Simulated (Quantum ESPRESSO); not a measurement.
# 2H-WSe2, 1 layer, rectangular cell: a series in strain along the first axis, part 3 of 7

Aim: how the results for 2H-WSe2, 1 layer, rectangular cell change with strain along the first axis.

Quantum ESPRESSO 7.5; plane-wave DFT, PBE, GBRV ultrasoft pseudopotentials.

So far. Step 2 (Relaxing cell and ions of the reference):  The last row is no step: it is a fresh SCF in the final cell with a new plane-wave basis, +0 meV from the row before. Step 3 (Relaxation with pw.x, -4 %): The relaxation lowers the energy by 4 meV an atom.

### Step 4. Ground state, -4 %

The self-consistent run of this member.

File m0.scf.in:

```
&control
  prefix = 'm0.scf'
  outdir = './out'
  pseudo_dir = './pseudo'
  calculation = 'scf'
  tprnfor = .true.
/
&system
  ibrav = 0
  nat = 6
  ntyp = 2
  ecutwfc = 40
  ecutrho = 200
  occupations = 'smearing'
  smearing = 'fd'
  degauss = 0.002
  nbnd = 30
/
&electrons
  conv_thr = 1e-09
  mixing_beta = 0.4
  electron_maxstep = 120
  mixing_mode = 'plain'
/
ATOMIC_SPECIES
  Se  78.9710  se_pbe_v1.uspp.F.UPF
  W   183.8400  w_pbe_v1.2.uspp.F.UPF
CELL_PARAMETERS angstrom
  3.18539253888000 0.00000000000000 0.00000000000000
  0.00000000000000 5.74717838100000 0.00000000000000
  0.00000000000000 0.00000000000000 18.74034793400000
ATOMIC_POSITIONS crystal
  Se  0.999999999900 0.332451165900 0.409001164500
  Se  0.500000000000 0.832451199400 0.409001163000
  W   0.000000000000 0.001764298100 0.500000000000
  W   0.500000000000 0.501764304500 0.500000000000
  Se  0.999999999900 0.332451165900 0.590998835500
  Se  0.500000000000 0.832451199400 0.590998837000
K_POINTS automatic
  10 6 1 0 0 0
```

Launch:

```
OMP_NUM_THREADS=1 mpirun -n 4 pw.x -nk 4 -in m0.scf.in > m0.scf.out
```

The program printed:

```text
[banner, memory and clock lines left out]
Program PWSCF v.7.5 starts
[citation notice left out]

[...]
Message from routine setup:
[...]
bravais-lattice index     =            0
     lattice parameter (alat)  =       6.0195  a.u.
     unit-cell volume          =    2315.2180 (a.u.)^3
     number of atoms/cell      =            6
     number of atomic types    =            2
     number of electrons       =        52.00
     number of Kohn-Sham states=           30
     kinetic-energy cutoff     =      40.0000  Ry
     charge density cutoff     =     200.0000  Ry
     scf convergence threshold =      1.0E-09
     mixing beta               =       0.4000
     number of iterations used =            8  plain     mixing
     Exchange-correlation= SLA  PW   PBE  PBE
                           (   1   4   3   4   0   0   0)

[...]
PseudoPot. # 1 for Se read from file:
     ./pseudo/se_pbe_v1.uspp.F.UPF
     Pseudo is Ultrasoft + core correction, Zval =  6.0
     Generated by new atomic code, or converted to UPF format
     Using radial grid of  877 points,  6 beta functions with:
                l(1) =   0
                l(2) =   0
                l(3) =   1
                l(4) =   1
                l(5) =   2
                l(6) =   2
     Q(r) pseudized with  8 coefficients,  rinner =    1.300   1.300   1.300
                                                       1.300   1.300

     PseudoPot. # 2 for W  read from file:
     ./pseudo/w_pbe_v1.2.uspp.F.UPF
     Pseudo is Ultrasoft + core correction, Zval = 14.0
     Generated by new atomic code, or converted to UPF format
     Using radial grid of  923 points,  8 beta functions with:
                l(1) =   0
                l(2) =   0
                l(3) =   0
                l(4) =   1
                l(5) =   1
                l(6) =   2
                l(7) =   2
                l(8) =   3
     Q(r) pseudized with  6 coefficients,  rinner =    1.350   1.350   1.350
                                                       1.350   1.350   1.350
                                                       1.350

     atomic species   valence    mass     pseudopotential
     Se                6.00    78.97100     Se( 1.00)
     W                14.00   183.84000     W ( 1.00)

      4 Sym. Ops. (no inversion) found

[...]
number of k points=    24  Fermi-Dirac smearing, width (Ry)=  0.0020
[...]
Dense  grid:   110729 G-vectors     FFT dimensions: (  27,  50, 160)

     Smooth grid:    79005 G-vectors     FFT dimensions: (  25,  45, 144)

     Initial potential from superposition of free atoms

     starting charge      51.7990, renormalised to      52.0000

     negative rho (up, down):  1.327E-01 0.000E+00
     Starting wfcs are   42 randomized atomic wfcs

     per-process dynamical memory:   115.9 Mb

     Self-consistent Calculation

     iteration #  1     ecut=    40.00 Ry     beta= 0.40
     Davidson diagonalization with overlap
     ethr =  1.00E-02,  avg # of iterations =  2.0

     Threshold (ethr) on eigenvalues was too large:
     Diagonalizing with lowered threshold

     Davidson diagonalization with overlap
     ethr =  2.81E-04,  avg # of iterations =  2.0

     negative rho (up, down):  1.349E-01 0.000E+00

     total energy              =    -492.89287891 Ry
     estimated scf accuracy    <       0.17655342 Ry

     iteration #  2     ecut=    40.00 Ry     beta= 0.40
[...]
negative rho (up, down):  1.360E-01 0.000E+00

[...]
total energy              =    -492.90458463 Ry
     estimated scf accuracy    <       0.07023822 Ry

     iteration #  3     ecut=    40.00 Ry     beta= 0.40
[...]
negative rho (up, down):  1.378E-01 0.000E+00

[...]
total energy              =    -492.91638934 Ry
     estimated scf accuracy    <       0.02305043 Ry

     iteration #  4     ecut=    40.00 Ry     beta= 0.40
[...]
negative rho (up, down):  1.391E-01 0.000E+00

[...]
total energy              =    -492.91870934 Ry
     estimated scf accuracy    <       0.00150559 Ry

     iteration #  5     ecut=    40.00 Ry     beta= 0.40
[...]
negative rho (up, down):  1.392E-01 0.000E+00

[...]
total energy              =    -492.91889588 Ry
     estimated scf accuracy    <       0.00094125 Ry

     iteration #  6     ecut=    40.00 Ry     beta= 0.40
[...]
negative rho (up, down):  1.392E-01 0.000E+00

[...]
total energy              =    -492.91904011 Ry
     estimated scf accuracy    <       0.00002060 Ry

[...]
iteration # 12     ecut=    40.00 Ry     beta= 0.40
[...]
negative rho (up, down):  1.392E-01 0.000E+00

[...]
total energy              =    -492.91908992 Ry
     estimated scf accuracy    <       0.00000005 Ry

     iteration # 13     ecut=    40.00 Ry     beta= 0.40
[...]
negative rho (up, down):  1.392E-01 0.000E+00

[...]
total energy              =    -492.91908992 Ry
     estimated scf accuracy    <          8.6E-09 Ry

     iteration # 14     ecut=    40.00 Ry     beta= 0.40
[...]
negative rho (up, down):  1.392E-01 0.000E+00

[...]
total energy              =    -492.91908992 Ry
     estimated scf accuracy    <          1.5E-09 Ry

     iteration # 15     ecut=    40.00 Ry     beta= 0.40
[...]
negative rho (up, down):  1.392E-01 0.000E+00

[...]
End of self-consistent calculation

          k = 0.0000 0.0000 0.0000 (  9879 PWs)   bands (ev):

   -73.4302 -73.4198 -37.7939 -37.6943 -37.6491 -37.5560 -37.5317 -37.4808
   -14.3013 -13.1009 -12.2884 -12.1359  -5.9274  -5.7539  -4.6544  -3.6678
    -1.9682  -1.8432  -1.8285  -1.8251  -1.3382  -0.6092  -0.6062  -0.2696
     0.0122   0.1737   3.1980   3.4242   3.5532   3.5601

          k = 0.0000 0.0924 0.0000 (  9842 PWs)   bands (ev):

   -73.4295 -73.4205 -37.7783 -37.6909 -37.6520 -37.5720 -37.5282 -37.4841
   -14.1975 -13.0480 -12.4754 -12.2167  -5.6455  -5.6182  -4.4502  -3.7283
    -2.1206  -2.0342  -1.8849  -1.7852  -1.2352  -0.7407  -0.6329  -0.4368
    -0.0124   0.0915   3.0801   3.1132   3.1547   3.3500

[...]
the Fermi energy is     1.4292 ev

!    total energy              =    -492.91908992 Ry
     estimated scf accuracy    <          2.1E-11 Ry
     smearing contrib. (-TS)   =      -0.00000000 Ry
     internal energy E=F+TS    =    -492.91908992 Ry

     The total energy is F=E-TS. E is the sum of the following terms:
     one-electron contribution =   -1857.18564041 Ry
     hartree contribution      =     930.57782384 Ry
     xc contribution           =    -201.50471674 Ry
     ewald contribution        =     635.19344339 Ry

     convergence has been achieved in  15 iterations

     negative rho (up, down):  1.392E-01 0.000E+00

     Forces acting on atoms (cartesian axes, Ry/au):

     atom    1 type  1   force =     0.00000000    0.00000559   -0.00013033
     atom    2 type  1   force =     0.00000000    0.00000585   -0.00012943
     atom    3 type  2   force =     0.00000000   -0.00001200    0.00000000
     atom    4 type  2   force =     0.00000000   -0.00001086    0.00000000
     atom    5 type  1   force =     0.00000000    0.00000559    0.00013033
     atom    6 type  1   force =     0.00000000    0.00000585    0.00012943

     Total force =     0.000261     Total SCF correction =     0.000010

[...]
```

The job ended after 2.1 min (4 MPI ranks of Arm Neoverse N1, shared host; peak memory 1.2 GiB; 8.6 min of CPU time).

Read from the output:

```
free energy                          : -6706.5059 eV
Fermi energy                         : 1.429 eV
valence top, on the run's zero       : 0.5852 eV
conduction bottom, on the run's zero : 2.190 eV
gap by band count                    : 1.605 eV
```

### Step 5. Electrostatic potential, -4 %

plot_num = 11 writes the bare and Hartree potential, from which vacuum levels or, in a crystal, the mean potential are read.

File m0.pot.in:

```
&inputpp
  prefix = 'm0.scf'
  outdir = './out'
  filplot = 'm0.pot.dat'
  plot_num = 11
/
```

Launch:

```
OMP_NUM_THREADS=1 mpirun -n 4 pp.x -in m0.pot.in > m0.pot.out
```

The program printed:

```text
[banner, memory and clock lines left out]
Program POST-PROC v.7.5 starts

          URL

     ./out/m0.scf.save/

     IMPORTANT: XC functional enforced from input :
     Exchange-correlation= PBE
                           (   1   4   3   4   0   0   0)
     Any further DFT definition will be discarded
     Please, verify this is what you really want

     negative rho (up, down):  1.392E-01 0.000E+00

     Calling punch_plot, plot_num =  11
     Writing data to file  m0.pot.dat
     Message from routine chdens:
     namelist plot not found or invalid, exiting
```

Wall time 1.7 s (4 MPI ranks); peak memory 0.2 GiB; 6.5 s of CPU time.

Numbers from this step:

* slope of the potential above: 1.00e-4 eV/Å
* upper vacuum line continued to the top atoms, over the valence top: 5.016 eV
* slope of the potential below: -8.06e-5 eV/Å
* lower vacuum line continued to the bottom atoms, over the valence top: 5.016 eV
* vacuum level at the upper face over the valence top of the mesh: 5.017 eV
* vacuum level at the lower face over the valence top of the mesh: 5.017 eV

Electrostatic potential energy of an electron; zero at the highest filled level of the SCF mesh. The potential energy, planar mean by z:

| z (Å) | potential energy, planar mean (eV) |
| --- | --- |
| 0 | 5.02 |
| 1 | 5.02 |
| 2 | 5.02 |
| 3 | 5.02 |
| 4 | 5.02 |
| 5 | 5.00 |
| 6 | 4.64 |
| 7 | -2.62 |
| 8 | -12.7 |
| 9 | -9.72 |
| 10 | -7.06 |
| 11 | -16.7 |
| 12 | 1.50 |
| 13 | 4.84 |
| 14 | 5.01 |
| 15 | 5.02 |
| 16 | 5.02 |
| 17 | 5.02 |
| 18 | 5.02 |

[end of part 3 of 7]

[Logs are printed without paths, hosts, clocks, repeated set-up lines and the standing remarks that a program may print on its own settings, such as how far it seeks lower states.]

[Hosts, paths, dates, database ids (printed as entryN), source tags and the programs' standing remarks are cut or masked in the printed files.]

[Maps of the electrostatic potential energy from the unnamed code leave out the sawtooth potential of an applied field or a dipole correction, so their vacuum need not be flat; planar profiles and work functions include it.]
